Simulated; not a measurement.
# Ge4S, before and after

The guess for Ge4S was proposed by analogy with related compounds (R-3m, No. 166). Its size is a guess.

start:

Space group R-3m:H (No. 166). a = 3.980 Å, b = 3.980 Å, c = 25.300 Å, α = 90.00°, β = 90.00°, γ = 120.00°
| atom | site | symmetry | x | y | z |
| --- | --- | --- | --- | --- | --- |
| Ge | 6c | 3m | 0.0000 | 0.0000 | 0.9132 |
| Ge | 6c | 3m | 0.6667 | 0.3333 | 0.7846 |
| S | 3a | -3m | 0.0000 | 0.0000 | 0.0000 |

These are results of DFT PBE, scalar-relativistic, plane waves, PAW, not measurements. Cutoff 420 eV, Gaussian smearing, Γ-centred meshes. Cell and atoms relax first on a coarse mesh, the cell is then made exact in the group found at 0.06 to 0.08 Å, and last on a converged mesh; the steps can't lower the symmetry of their start. No spin polarisation.

end:

Space group R-3m:H (No. 166). a = 4.154 Å, b = 4.154 Å, c = 25.692 Å, α = 90.00°, β = 90.00°, γ = 120.00°
```
atom  site  symmetry       x       y       z
  Ge    6c        3m  0.0000  0.0000  0.9130
  Ge    6c        3m  0.6667  0.3333  0.7847
   S    3a       -3m  0.0000  0.0000  0.0000
```

The symmetry stays R-3m (No. 166). The volume per atom grows by 10.6 %, from 23.1 to 25.6 Å³. The shortest distance goes from 2.20 Å (Ge–S) to 2.23 Å (Ge–S).

```yaml
Volume_per_atom: 25.59 Å³
Density: 4.19 g/cm³
Formation_energy: +0.10 eV/atom
Gap_on_the_12×12×12_mesh_of_the_5-atom_cell: 0 eV (a metal)
```

Energies over the elements count from the elements' standard structures at the same level, with no fitted energy shifts. A positive value: parting into the elements would lower its energy.

The last run used Gaussian smearing of 0.10 eV. The reference form of S is held partly by dispersion forces, which this level lacks. Symmetry constrained the relaxation, so the result can be a saddle point. Another cell of the same search, in Pmma, lies 133 meV/atom lower, so this cell isn't the stable form at this level.

Cost: 3 of the runs behind this (PBE cell relaxation; inputs of 5 to 10 atoms) took 13 s to 3.5 min of wall time each, on one thread of Intel Xeon 6975P-C (Granite Rapids). Launch command: `dft run input.yaml --threads 1 --pin off --max-ram 2560MiB --backend cpu --events-out ev --progress --plain --runs-dir out`. The hosts were shared, so the times are rough. The program was a development build.
